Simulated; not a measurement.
# N started in the widest void in rocksalt YN, 65 atoms, charge 0

All numbers come from an electronic-structure code (PAW, plane waves, no spin–orbit coupling) at the single k point (¼, ¼, ¼) without its symmetry partners. The atoms were relaxed with PBEsol in a fixed cell; other functionals are single points on those atoms unless said otherwise. The valence top and gap of the host come from its small cell on a dense mesh, with the band extrema sought between the mesh points, lined up by the mean potential, PBEsol gap 0.07 eV, HSE06 gap 1.05 eV.

Cell: a = 9.713 Å, b = 9.713 Å, c = 9.713 Å, α = 90.00°, β = 90.00°, γ = 90.00°.

Nearest atoms after relaxation, from the placed atom (for vacancies from the middle of the vacant sites): Y at 2.19 Å, Y at 2.19 Å, Y at 2.19 Å, Y at 2.19 Å, N at 2.28 Å, N at 2.31 Å, N at 2.31 Å, N at 2.31 Å.

Chemical potentials μ are those of reference phases of the elements at zero temperature by the same functional (the usual solids, diamond for C, grey Sn, and the molecules H2, N2, O2, F2, Cl2, Br2 and S8).

| functional | E(defect) − E(host) − Σ nμ + q·E_VBM (eV) | monopole (eV) | alignment (eV) | formation energy at E_F = VBM (eV) | moment (μB) | wall time, shared host |
| --- | --- | --- | --- | --- | --- | --- |
| PBEsol | 5.55 | 0.00 | 0.00 | 5.55 | 3.0 | 5.4 s on NVIDIA GB200 (relaxation) |
| HSE06 | 6.57 | 0.00 | 0.00 | 6.57 | 3.0 | 29 s on NVIDIA GB200 |

HSE06 one-electron levels near the gap (the ten most localised at most), from the host's valence top:

| level (eV) | spin | filling | atoms sharing it | element of the atom with most weight |
| --- | --- | --- | --- | --- |
| 0.04 | down | 1.00 | 13.3 | N |

All elements are taken at their own reference at once; growth conditions shift these energies, within the limits that competing phases set.

One k point and a cell of this size can leave errors of several tenths of an eV in such numbers.
